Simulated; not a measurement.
The calculation used an electronic-structure code, DFT PBE, scalar-relativistic, plane waves, PAW. All cells share a 420 eV cutoff and Γ-centred k meshes spaced about 0.3 Å⁻¹ or finer (0.25 for metals, 2π included). Collinear spin where magnetic atoms keep a moment.

This relaxed HfMoO4 cell comes from a structure search over trial cells. It has ferromagnetic moments up to 1.1 μB.

```cif
data_structure
_symmetry_space_group_name_H-M 'Cmmm'
_symmetry_Int_Tables_number 65
_cell_length_a 6.7524
_cell_length_b 6.7674
_cell_length_c 3.2234
_cell_angle_alpha 90.000
_cell_angle_beta 90.000
_cell_angle_gamma 90.000
_cell_volume 147.30
loop_
_atom_site_label
_atom_site_type_symbol
_atom_site_symmetry_multiplicity
_atom_site_Wyckoff_symbol
_atom_site_fract_x
_atom_site_fract_y
_atom_site_fract_z
_atom_site_occupancy
Hf1 Hf 2 c 0.50000 0.00000 0.50000 1
Mo1 Mo 2 a 0.00000 0.00000 0.00000 1
O1 O 4 j 0.50000 0.68738 0.50000 1
O2 O 4 g 0.30155 0.00000 0.00000 1
```

Q: Is it a true minimum?

A: As far as tested, yes. The phonons on a 2×2×2 q mesh of the computed 6-atom cell show no imaginary mode. (Phonon run: 6×6×10 k mesh, Gaussian smearing of 0.10 eV.) The optical modes at Γ run from 112 to 747 cm⁻¹. Hf is surrounded by 6 O at 2.10–2.12 Å; around Mo lie 6 O at 2.04–2.05 Å; O on a site of symmetry m2m is surrounded by 2 Mo at 2.05 Å and 1 Hf at 2.12 Å; O on a site of symmetry 2mm is surrounded by 1 Mo at 2.04 Å and 2 Hf at 2.10 Å.

These runs have no spin–orbit coupling, which can matter for Hf. Phonons of metals hang on the k mesh and the smearing.

Wall time of the runs, where recorded: PBE cell relaxation (6 atoms), 59 s on one thread; PBE phonon run, 12 min on 3 threads. They ran on Intel Xeon 6975P-C (Granite Rapids). Launch command of the longer: `dft run input.yaml --threads 3 --pin off --max-ram 7680MiB --backend cpu --events-out ev --progress --plain --runs-dir out`. The times give a sense of scale, and aren't a controlled comparison. The hosts were shared, and the program was a development build.
